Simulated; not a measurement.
Rb₃VO₄, relaxation

Launch command:

```bash
dft run input.yaml --threads 2 --pin off --max-ram 3584MiB --backend cpu --events-out ev --progress --plain --runs-dir out
```

Input:

```yaml
crystal:
  lattice:
    - [-3.10679356, 3.10679356, 4.24892086]
    - [3.10679356, -3.10679356, 4.24892086]
    - [3.10679356, 3.10679356, -4.24892086]
  atoms:
    - { symbol: V, position: [0.0, 0.0, 0.0] }
    - { symbol: Rb, position: [0.75, 0.25, 0.5] }
    - { symbol: Rb, position: [0.25, 0.75, 0.5] }
    - { symbol: O, position: [0.2653, 0.2653, 0.3406] }
    - { symbol: O, position: [0.7347, 0.0753, 0.0] }
    - { symbol: O, position: [0.9247, 0.9247, 0.6594] }
    - { symbol: O, position: [0.0753, 0.7347, 0.0] }
    - { symbol: Rb, position: [0.5, 0.5, 0.0] }
  symmetry: { tolerance: 0.0003 }
kpoints:
  mp_grid: { grid: [6, 6, 6], shift: [0, 0, 0] }
magnetization:
  spin_polarized: false
scf:
  occupations: { method: fermi_dirac, width: 0.05 }
  lower_state_search: "off"
hamiltonian:
  pseudopotentials: { kind: paw }
  xc: pbesol
basis:
  ecutwfc: 420
  fft_grid_basis: typed
relax:
  max_steps: 80
  cell: { p_target: 0.0 }
output:
  forces: true
  stress: true
  eigenvalues: true
  bader: true
  populations: true
  elf: true
  write_potential: true
  volumetric_format: npy
  dos:
    e_range: [-12, 8]
    de: 0.05
    projected: { site_lists: { O: [O], Rb: [Rb], V: [V] } }
  write_density: true
checkpoint:
  read: saved_state
```

Origin of the cell: a known structure type with other elements, at an estimated volume, so it need not be a known compound.

The saved state is a converged single point of the same cell.

Steps («new basis» is an SCF on plane waves selected anew at the same cell):

```json
{"step": "1", "ΔF (meV/atom)": "0.0", "max force component (eV/Å)": "1.048", "P (GPa)": "2.94", "volume (Å³)": "164.05", "SCF iterations": "6", "step was": "accepted"}
{"step": "2", "ΔF (meV/atom)": "-26.0", "max force component (eV/Å)": "0.395", "P (GPa)": "0.28", "volume (Å³)": "171.27", "SCF iterations": "7", "step was": "accepted"}
{"step": "3", "ΔF (meV/atom)": "-30.6", "max force component (eV/Å)": "0.266", "P (GPa)": "0.04", "volume (Å³)": "170.24", "SCF iterations": "7", "step was": "accepted"}
{"step": "4", "ΔF (meV/atom)": "-31.8", "max force component (eV/Å)": "0.033", "P (GPa)": "-0.08", "volume (Å³)": "172.84", "SCF iterations": "6", "step was": "accepted"}
{"step": "5", "ΔF (meV/atom)": "-32.2", "max force component (eV/Å)": "0.029", "P (GPa)": "-0.05", "volume (Å³)": "172.33", "SCF iterations": "6", "step was": "accepted"}
{"step": "6", "ΔF (meV/atom)": "-32.7", "max force component (eV/Å)": "0.035", "P (GPa)": "-0.02", "volume (Å³)": "171.85", "SCF iterations": "6", "step was": "accepted"}
{"step": "7", "ΔF (meV/atom)": "-33.3", "max force component (eV/Å)": "0.039", "P (GPa)": "0.00", "volume (Å³)": "171.41", "SCF iterations": "6", "step was": "accepted"}
{"step": "8", "ΔF (meV/atom)": "-37.7", "max force component (eV/Å)": "0.104", "P (GPa)": "0.13", "volume (Å³)": "168.58", "SCF iterations": "7", "step was": "accepted"}
{"step": "9", "ΔF (meV/atom)": "-38.8", "max force component (eV/Å)": "0.101", "P (GPa)": "0.02", "volume (Å³)": "168.53", "SCF iterations": "6", "step was": "accepted"}
{"step": "10", "ΔF (meV/atom)": "-44.7", "max force component (eV/Å)": "0.133", "P (GPa)": "0.11", "volume (Å³)": "165.24", "SCF iterations": "7", "step was": "accepted"}
{"step": "11", "ΔF (meV/atom)": "-45.0", "max force component (eV/Å)": "0.113", "P (GPa)": "0.58", "volume (Å³)": "161.24", "SCF iterations": "7", "step was": "rejected"}
{"step": "12", "ΔF (meV/atom)": "-46.3", "max force component (eV/Å)": "0.056", "P (GPa)": "-0.24", "volume (Å³)": "163.96", "SCF iterations": "10", "step was": "accepted"}
{"step": "13", "ΔF (meV/atom)": "-46.5", "max force component (eV/Å)": "0.005", "P (GPa)": "0.02", "volume (Å³)": "163.50", "SCF iterations": "6", "step was": "accepted"}
{"step": "14", "ΔF (meV/atom)": "-53.8", "max force component (eV/Å)": "0.007", "P (GPa)": "0.49", "volume (Å³)": "163.50", "SCF iterations": "8", "step was": "new basis"}
{"step": "15", "ΔF (meV/atom)": "-55.0", "max force component (eV/Å)": "0.016", "P (GPa)": "-0.02", "volume (Å³)": "164.83", "SCF iterations": "7", "step was": "accepted"}
{"step": "16", "ΔF (meV/atom)": "-55.0", "max force component (eV/Å)": "0.001", "P (GPa)": "0.00", "volume (Å³)": "164.89", "SCF iterations": "6", "step was": "accepted"}
{"step": "17", "ΔF (meV/atom)": "-55.5", "max force component (eV/Å)": "0.001", "P (GPa)": "0.04", "volume (Å³)": "164.89", "SCF iterations": "7", "step was": "new basis"}
{"step": "18", "ΔF (meV/atom)": "-55.5", "max force component (eV/Å)": "0.000", "P (GPa)": "0.01", "volume (Å³)": "165.00", "SCF iterations": "6", "step was": "accepted"}
{"step": "19", "ΔF (meV/atom)": "-55.5", "max force component (eV/Å)": "0.000", "P (GPa)": "0.01", "volume (Å³)": "165.00", "SCF iterations": "6", "step was": "new basis"}
```

The starting structure.

Space group I-42m (No. 121); the run's cell has a = 6.112 Å, b = 6.112 Å, c = 6.112 Å, α = 118.90°, β = 118.90°, γ = 91.92°. Shortest distances: O–V 1.70 Å, O–Rb 2.66 Å, O–O 2.66 Å.

After:

Space group I-42m (No. 121); the run's cell has a = 5.991 Å, b = 5.991 Å, c = 5.991 Å, α = 111.42°, β = 111.42°, γ = 105.65°. Shortest distances: O–V 1.72 Å, O–Rb 2.71 Å, O–O 2.81 Å.

```xyz
8
Lattice="-3.3755 3.3755 3.6203 3.3755 -3.3755 3.6203 3.3755 3.3755 -3.6203" Properties=species:S:1:pos:R:3 pbc="T T T"
V     0.0000    0.0000    0.0000
Rb    0.0000    3.3755    1.8102
Rb    3.3755    0.0000    1.8102
O     0.9941    0.9941    0.9913
O    -2.3814    2.3814    2.6291
O     2.3814    2.3814    4.6116
O     2.3814   -2.3814    2.6291
Rb    0.0000    0.0000    3.6203
```

```
Free energy lowered by                                                                 : 55.5 meV/atom
Volume change                                                                          : 0.58 %
Final pressure                                                                         : 0.01 GPa
Relaxation steps listed                                                                : 19
Formation energy (elements under the same functional, gases as molecules, uncorrected) : -2.133 eV/atom
Gap on the mesh                                                                        : 3.52 eV
```

Caveats: the relaxation held the start's symmetry, so the end may be a saddle point.

It ran for 3.9 min on 2 threads of Arm Neoverse V1, on a shared host, peak memory 0.52 GiB, from a saved density.
